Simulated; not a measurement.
A run of the program:

File input.yaml:

```yaml
crystal:
  lattice:
    - [0.0, 2.82095, 2.82095]
    - [2.82095, 0.0, 2.82095]
    - [2.82095, 2.82095, 0.0]
  atoms:
    - { symbol: Sc, position: [0.75, 0.75, 0.75] }
    - { symbol: Sc, position: [0.25, 0.25, 0.25] }
    - { symbol: C, position: [0.0, 0.0, 0.0] }
hamiltonian:
  xc: pbesol
  pseudopotentials: { kind: paw }
  dispersion: d3bj
kpoints:
  mp_grid: { grid: [8, 8, 8] }
scf:
  occupations: { method: fermi_dirac, width: 0.05 }
output:
  forces: true
  stress: true
  eigenvalues: true
relax:
  f_tol: 0.01
  max_steps: 40
  cell: { stress_tol: 0.05 }
```

Potentials or basis: built-in PAW.

The run is started by

```bash
$ dft run input.yaml --threads 2 --pin off --max-ram 5632MiB --backend cpu --events-out ev --progress --plain --runs-dir out
```

Hardware: 2 threads of Arm Neoverse V2, on a shared host.

Question: Estimate the wall time of this run.

Answer: It took 5 s on 2 threads of Arm Neoverse V2, with other jobs on the host, peak memory 0.32 GiB. Counts: scf iterations 43, plane waves 869, k points 29, bands 17, ion steps 7.
